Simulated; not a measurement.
# CoN, rocksalt type: from the start to rest

The start is CoN, rocksalt type, a borrowed structure type, volume estimated. Where does it settle when we relax cell and atoms, and what is it like there?

Method: DFT, r2SCAN, with U_eff = 4.72 eV on Co d, collinear spin, plane waves, PAW.

### 1 The system as given

It takes space group Fm-3m (No. 225, cubic). Conventional cell: a = 4.064 Å, b = 4.064 Å, c = 4.064 Å, α = 90.00°, β = 90.00°, γ = 90.00°. Co (site symmetry m-3m) is surrounded by 6 N at 2.03 Å. N (site symmetry m-3m) is surrounded by 6 Co at 2.03 Å.

As a file:

```
Co N
1.0
     0.00000    2.03196    2.03196
     2.03196    0.00000    2.03196
     2.03196    2.03196    0.00000
Co N
1 1
Direct
  0.00000 0.00000 0.00000
  0.50000 0.50000 0.50000
```

The first density is read from a saved solution for the starting cell.

### 2 Relaxing

input.yaml reads:

```yaml
crystal:
  lattice:
    - [0.0, 2.03196286, 2.03196286]
    - [2.03196286, 0.0, 2.03196286]
    - [2.03196286, 2.03196286, 0.0]
  atoms:
    - { symbol: Co, position: [0.0, 0.0, 0.0], spin: 4.0 }
    - { symbol: "N", position: [0.5, 0.5, 0.5] }
  symmetry: { detect: false, time_reversal: true }
kpoints:
  mp_grid: { grid: [10, 10, 10], shift: [0, 0, 0] }
magnetization:
  spin_polarized: true
scf:
  occupations: { method: fermi_dirac }
  lower_state_search: "off"
hamiltonian:
  pseudopotentials: { kind: paw }
  xc: r2scan
  hubbard:
    projectors: all-electron-ortho-atomic
    sites: [{ species: Co, l: d, u_eff: 4.72 }]
basis:
  ecutwfc: 500
  fft_grid_basis: typed
relax:
  max_steps: 40
  cell: { p_target: 0.0 }
output:
  forces: true
  stress: true
  eigenvalues: true
  bader: true
  populations: true
  elf: true
  write_potential: true
  volumetric_format: npy
  dos:
    e_range: [-12, 8]
    de: 0.05
    projected: { site_lists: { Co: [Co], "N": ["N"] } }
checkpoint:
  read: saved_state
```

Command:

```sh
> dft run input.yaml --threads 2 --pin off --max-ram 4096MiB --backend cpu --events-out ev --progress --plain --runs-dir out
```

Log, shortened:

```text
Warning: RAYON_NUM_THREADS=2 ignored (pool sized by the plan → 2); use --threads N
Co: projections on atomic orbitals take those of the free atom [Ne] 3s2 3p6 3d7 4s2, of charge +0.00 (hamiltonian.pseudopotentials.projection_atoms); the dataset's partial waves leave at most 1.4e-6 of an orbital's norm unspanned inside its sphere
N: projections on atomic orbitals take those of the free atom [He] 2s2 2p3, of charge +0.00 (hamiltonian.pseudopotentials.projection_atoms); the dataset's partial waves leave at most 9.3e-9 of an orbital's norm unspanned inside its sphere
the start keeps a symmetry that the run doesn't impose, so 2 atoms are moved at random by 1.00e-2 Å, to let the relaxation leave a saddle point. relax.escape_saddle: false keeps them in place
[...]
Pseudopotentials: kind: paw
Pseudopotential: Co, paw, valence charge 17, recommended cutoff 500 eV (meta_gga), Co.paw
Pseudopotential: N, paw, valence charge 5, recommended cutoff 500 eV (meta_gga), N.paw
Functional definition: r2SCAN
[...]
Crystal: 2 atoms, lattice volume = 16.779 Å³
Basis set: ecut = 500 eV, 411 PW (Γ), exchange–correlation on 96×96×96 points (64 copies of the dense FFT grid, shifted against one another)
Bands: 17, of which v1, the nominal top of the filled ones, is band 11 counted from 1 (10 counted from 0)
Symmetry: 1 space group operations
k-points: 504 of 1000 (time reversal used)
[...]
Starting moments: Σ|m| = 4 μB on 1 of 2 sites; this step starts from the density that it was given
[...]
SCF iter   1: F=-5513.602265 eV  HF=-5513.142472 eV  |F-HF|=4.60e-1  |Δ(HF+E_count)|=         —  Δρ=4.16e-2 (↑8.88e-3 ↓4.16e-2)  dr2=2.11e-2  dr2_τ=9.64e-3  dr2_m=6.41e-2  M=2.000 μB ∫|m|=2.752 μB  β_m=0.30  ethr=9.58e-5  ⟨swp⟩=1.0  Hψ=105951  notcnv=0
[...]
spin-set hold released at iteration 6 (settled: charge residual and site-moment steps within their bounds): the magnetisation degrees of freedom join the quasi-Newton model from the next iteration; the mixer history was flushed
[...]
relax step   1: F+E_penalty+E_count = -5513.62847045 eV  Δ(F+E_penalty+E_count) = +0.000e0 eV  max|allowed force component| = 2.117e-1 eV/Å  Δτ_max = 0.0000 Å  P = +27.318 GPa  Ω = 16.779 Å³  (7 SCF iters, dr2 threshold 1.00e-7 eV, accepted)
[...]
relax step   2: F+E_penalty+E_count = -5513.73793227 eV  Δ(F+E_penalty+E_count) = -1.095e-1 eV  max|allowed force component| = 1.447e-1 eV/Å  Δτ_max = 0.0019 Å  P = +14.132 GPa  Ω = 17.639 Å³  energy of the carried Pulay correction = -1.222e-3 eV  (11 SCF iters, dr2 threshold 2.00e-7 eV, accepted)
[...]
```

### 3 The output, continued

Output, continued, shortened:

```text
[...]
SCF iter   1: F=-5513.776247 eV  HF=-5513.716030 eV  |F-HF|=6.02e-2  |Δ(HF+E_count)|=         —  Δρ=1.33e-2 (↑1.33e-2 ↓8.14e-3)  dr2=1.48e-2  dr2_τ=3.04e-2  dr2_m=1.55e-2  M=2.000 μB ∫|m|=2.953 μB  β_m=1.20  ethr=6.45e-5  ⟨swp⟩=1.0  Hψ=109622  notcnv=0
[...]
relax step   3: F+E_penalty+E_count = -5513.78817504 eV  Δ(F+E_penalty+E_count) = -5.024e-2 eV  max|allowed force component| = 6.172e-2 eV/Å  Δτ_max = 0.0038 Å  P = +2.294 GPa  Ω = 18.664 Å³  energy of the carried Pulay correction = -2.602e-3 eV  (11 SCF iters, dr2 threshold 2.00e-7 eV, accepted)
[...]
relax step   8: F+E_penalty+E_count = -5513.79326651 eV  Δ(F+E_penalty+E_count) = +7.800e-6 eV  max|allowed force component| = 2.491e-5 eV/Å  Δτ_max = 0.0001 Å  P = -0.002 GPa  Ω = 18.912 Å³  energy of the carried Pulay correction = -9.666e-6 eV  (5 SCF iters, dr2 threshold 1.83e-8 eV, accepted)
[...]
WARN: the relaxation ended near the 48 symmetry operations of its rattled start. A stable structure does so, and so can a saddle point along a move or strain that wasn't checked. `relax.random_displacement` or `relax.escape_saddle: true` tries the moves, and a distorted `crystal.lattice` a strain
[...]
Occupation matrices written to <dir>
--- Relaxed structure (7 steps of the walk, 7 accepted, 2 SCFs on fresh bases) ---
  F+E_penalty+E_count = -5513.79327546 eV   max|allowed force component| = 6.938e-5 eV/Å   (the final SCF, on the basis selected at the relaxed cell)
  cell:  # Å, volume = 18.9118 Å³
    - [1.4653708457421089e-6, 2.121310865590375, 2.121323932746147]
    - [2.1079914308684415, 0.013343413966563567, 2.1079819841504293]
    - [2.121335478409044, 2.12131296453526, -6.33574039030603e-7]
  atoms:
    - { symbol: Co, position: [-0.00017960056505265915, 0.0007275348312976756, -4.4795175496954514e-5] }
    - { symbol: N, position: [0.499823729001631, 0.5007220580779744, 0.49995770950538443] }
--- Löwdin populations: 2 sites ---
  site symbol       q [e]    m [muB]
     0     Co     15.7631     2.5125
     1      N      6.1253    -0.5300
  spilling = 0.005074 (of n_electrons = 22.000000)
--- Bader charges: 2 sites ---
  site symbol  charge [e]  shift [e]    m [muB]
     0     Co      1.3222     0.0029     2.4949
     1      N     -1.3222     0.0029    -0.4949
  estimated error of the sums over rays = 4.5e-4 e
```

Wall time 9.1 min (2 threads of an x86-64 CPU, shared host); peak memory 0.92 GiB.

Relaxation path:

```csv
step,energy from step 1 (eV/cell),largest force component (eV/Å),pressure (GPa),volume (Å³)
1,0.0000,0.2117,27.32,16.78
2,-0.1095,0.1447,14.13,17.64
3,-0.1597,0.0617,2.29,18.66
4,-0.1613,0.0024,-0.11,18.92
5,-0.1614,0.0002,-0.01,18.90
6,-0.1614,0.0007,0.00,18.90
7,-0.1648,0.0007,0.07,18.90
8,-0.1648,0.0000,0.00,18.91
9,-0.1648,0.0001,0.00,18.91
```

Step 1 is the start, which the program shook by about 0.01 Å to leave a possible saddle point. Steps 7, 9 repeat the geometry before on a plane-wave basis chosen anew for that cell, so the energy can jump there without any move; the table keeps such jumps.

| input's cell | before | after | change |
| --- | --- | --- | --- |
| a (Å) | 2.874 | 3.000 | +4.4 % |
| b (Å) | 2.874 | 2.981 | +3.7 % |
| c (Å) | 2.874 | 3.000 | +4.4 % |
| α (°) | 60.00 | 59.79 | -0.21° |
| γ (°) | 60.00 | 59.79 | -0.21° |
| volume (Å³/atom) | 8.39 | 9.46 | +12.7 % |

### 4 States by energy

States per cell by energy window, from dos.tsv and pdos.tsv (tetrahedra; eV from the Fermi level):

```csv
from,to,total,up,down,Co d,N p
-4.5,-4.0,0.33,0.09,0.24,0.25,0.07
-4.0,-3.5,0.53,0.07,0.45,0.27,0.23
-3.5,-3.0,0.72,0.21,0.52,0.30,0.38
-3.0,-2.5,0.89,0.42,0.47,0.39,0.42
-2.5,-2.0,1.04,0.26,0.77,0.46,0.49
-2.0,-1.5,0.66,0.25,0.41,0.21,0.41
-1.5,-1.0,0.54,0.24,0.31,0.15,0.37
-1.0,-0.5,0.33,0.27,0.06,0.05,0.25
-0.5,0.0,0.30,0.30,0.00,0.04,0.24
0.0,0.5,0.31,0.31,0.00,0.04,0.25
0.5,1.0,0.26,0.26,0.00,0.04,0.21
1.0,1.5,0.26,0.26,0.00,0.04,0.21
1.5,2.0,0.17,0.17,0.00,0.03,0.14
2.0,2.5,0.02,0.00,0.02,0.02,0.00
2.5,3.0,0.38,0.00,0.38,0.37,0.01
3.0,3.5,0.99,0.00,0.99,0.93,0.05
```

### 5 Charges and moments

By element, from the tables in the log (a charge is positive for electrons lost): Löwdin charges also hold the electrons that the projection spills.

```csv
element,atoms,Bader charge (e),Bader volume (Å³),Löwdin charge (e),"Bader moment, size (μB)"
Co,1,+1.32,8.3,+1.24,2.49
N,1,-1.32,10.7,-1.12,0.49
```

Löwdin charges rest on a small set of atomic orbitals that misses 0.5 % of the electrons, so they need not add up to the cell's charge and can differ from Bader's even in sign.

Eigenvalues of the corrected shells' occupation matrices:

```csv
atom,shell,spin,eigenvalues
Co1,d,up,0.93 0.93 0.99 0.99 1.00
Co1,d,down,0.05 0.16 0.16 0.99 0.99
```

The main site moments: Co1 up, N2 down.

### 6 Maps of the fields

Maps in the plane spanned by a and b at height 0.500 along c (axes of the input's cell), one cell: a runs left to right (9 points from zero), b bottom to top (9 points), 60° apart. These are the smooth PAW fields, not the true ones near the nuclei.

Valence density. Values in e/Å³, 9 rows by 9 columns:
```
0.18 0.26 0.36 0.39 0.31 0.21 0.17 0.17 0.17
0.21 0.36 0.70 1.03 0.90 0.51 0.26 0.18 0.18
0.20 0.39 1.02 2.25 2.64 1.61 0.62 0.26 0.18
0.17 0.31 0.88 2.63 3.51 3.39 1.60 0.50 0.21
0.17 0.21 0.50 1.59 3.38 3.51 2.63 0.88 0.31
0.20 0.18 0.26 0.62 1.59 2.62 2.23 1.01 0.39
0.21 0.18 0.18 0.26 0.50 0.89 1.02 0.69 0.35
0.18 0.17 0.17 0.17 0.21 0.31 0.39 0.36 0.25
0.17 0.18 0.20 0.20 0.17 0.17 0.19 0.20 0.18
```

ELF. Ten even steps from '0' (0.09) to '9' (0.81):
```
025641000
059997200
059989820
049804971
017940894
002898995
000279995
000014652
000000000
```

Atoms within 0.2 Å of the plane, in fractions of a and b: N at (0.50, 0.50).

Scans along the contacts give these minima of the density:

```
contact  length (Å)  minimum at (fraction)  density (e/Å³)   ELF
 Co1–N2       2.115                   0.47           0.484  0.15
```

```
fraction  Co1–N2
     0.2    11.3
     0.3    2.58
     0.4   0.723
     0.5   0.488
     0.6   0.735
     0.7    1.45
     0.8    2.75
```

(Smooth valence density in e/Å³ at fractions of each contact.)

### 7 Outcome

| quantity | value |
| --- | --- |
| moves | 6 |
| energy gained | 80.7 meV/atom |
| largest move | 0.00 Å |
| space group (0.01 Å), before / after | Fm-3m / R-3m |
| cell | a = 3.000 Å, b = 2.981 Å, c = 3.000 Å, α = 59.79°, β = 60.00°, γ = 59.79° |
| volume | 9.46 Å³/atom (+12.7 %) |
| pressure at the end | 0.00 GPa |
| character | half-metal |
| density of states, mean within 0.25 eV of the Fermi level | 0.62 per eV per cell |
| gap of spin down | 3.07 eV |
| Bader charges | Co +1.32, N -1.32 e |
| net moment | 2.00 μB per cell |
| largest moment | 2.49 μB on Co (Bader basin) |

**Reading.** The volume grew by 12.7 %, and the atoms end where they began within the cell; the energy fell by 80.7 meV per atom. Within 0.01 Å the space group went from Fm-3m to R-3m. It is a half-metal: only one spin has states at the Fermi level; within 0.25 eV of the Fermi level the density of states averages 0.62 per eV per cell, mostly N p (82 %) and Co d (13 %). By Bader's partition Co gives up most (+1.32 e) and N takes most (-1.32 e). Spin sits mostly on Co (2.49 μB); the arrangement is partly compensated, with 2.00 μB net per cell.

Caveats: the program displaced the start to leave a saddle point; one start, so the state may not be the lowest.
